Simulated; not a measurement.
## Bands of TiCl2

```
Ti Cl
1.0
     3.29200    0.00000    0.00000
    -1.64600    2.85095    0.00000
     0.00000    0.00000    7.31233
Ti Cl
1 2
Cartesian
  0.0000 0.0000 0.0000
  0.0000 1.9006 1.5954
  1.6460 0.9503 5.7169
```

Atom numbers follow the list: Ti1, Cl2, Cl3.

Conventional cell: a = 3.292 Å, b = 3.292 Å, c = 7.312 Å, α = 90.00°, β = 90.00°, γ = 120.00°. Ti (atom 1) is surrounded by 6 Cl at 2.48 Å. Cl (atom 2) has 3 Ti at 2.48 Å as nearest neighbours.

The structure comes from a relaxation in the same program, started in the CdI2 type, and has space group P-3m1. Whether it is a known phase or the ground state wasn't checked.

Computed with an electronic-structure code, DFT, PBE, all-electron LAPW, scalar-relativistic.

Numerical set-up: a Γ-centred 13×13×7 k mesh, Fermi–Dirac smearing of 0.05 eV, basis error target 0.5 meV/atom, no spin polarisation.

Points in fractions of the reciprocal vectors of this cell: Γ (0, 0, 0), M (0.5, 0, 0), K (0.333, 0.333, 0), A (0, 0, 0.5), L (0.5, 0, 0.5), H (0.333, 0.333, 0.5). The path joins them by straight lines in the order Γ–M–K–Γ–A–L–H–A–L; legs that retrace an earlier one aren't tabulated. Energies are in eV from the Fermi level.

(1) Metal or insulator at this level of theory?

(2) Tabulate bands 18 to 24, counted from the lowest band of the run, along the path.

Answers

(1) No gap opens: metallic or semimetallic.

(2) 
```csv
k (1/Å),point,band 18,band 19,band 20,band 21,band 22,band 23,band 24
0.00,Γ,-4.56,-3.52,-3.52,-0.47,0.11,0.11,1.51
0.28,,-4.56,-4.30,-3.73,-0.39,0.08,0.32,1.46
0.55,,-4.84,-4.72,-4.11,-0.66,0.46,0.76,1.70
0.83,,-5.21,-4.91,-4.36,-1.04,1.15,1.21,1.87
1.10,M,-5.36,-5.01,-4.43,-1.19,1.42,1.57,1.93
1.26,,-5.40,-5.09,-4.70,-0.99,1.33,1.53,1.87
1.42,,-5.52,-5.32,-5.28,-0.51,1.11,1.40,1.79
1.58,,-5.69,-5.55,-5.45,0.05,0.83,1.19,1.85
1.74,K,-5.78,-5.51,-5.51,0.54,0.54,1.03,2.05
2.06,,-5.63,-5.55,-5.18,0.08,0.24,1.53,1.64
2.37,,-5.02,-4.88,-4.51,-0.14,-0.09,1.14,1.52
2.69,,-4.58,-4.42,-3.83,-0.34,0.02,0.41,1.51
3.01,Γ,-4.56,-3.52,-3.52,-0.47,0.11,0.11,1.51
3.12,,-4.56,-3.52,-3.52,-0.44,0.11,0.11,1.52
3.23,,-4.56,-3.52,-3.52,-0.36,0.11,0.11,1.52
3.33,,-4.56,-3.52,-3.52,-0.30,0.11,0.11,1.52
3.44,A,-4.55,-3.53,-3.53,-0.27,0.11,0.11,1.52
3.72,,-4.59,-4.29,-3.73,-0.25,0.13,0.32,1.37
3.99,,-4.94,-4.72,-4.11,-0.65,0.54,0.76,1.56
4.27,,-5.22,-4.92,-4.34,-1.06,1.15,1.21,1.86
4.54,L,-5.24,-5.02,-4.41,-1.22,1.42,1.57,1.91
4.70,,-5.30,-5.09,-4.69,-1.02,1.33,1.53,1.86
4.86,,-5.47,-5.29,-5.26,-0.56,1.09,1.40,1.83
5.02,,-5.71,-5.54,-5.41,0.00,0.79,1.19,1.94
5.18,H,-5.82,-5.49,-5.49,0.49,0.49,1.03,2.16
5.50,,-5.60,-5.56,-5.22,0.01,0.24,1.54,1.72
5.81,,-5.08,-4.87,-4.55,-0.16,-0.08,1.19,1.56
6.13,,-4.67,-4.41,-3.84,-0.18,0.01,0.44,1.40
6.45,A,-4.55,-3.53,-3.53,-0.27,0.11,0.11,1.52
```

Run time: the run behind this (3 atoms in its input) took 64 s of wall time on one thread (processor not recorded). The program was a development build.
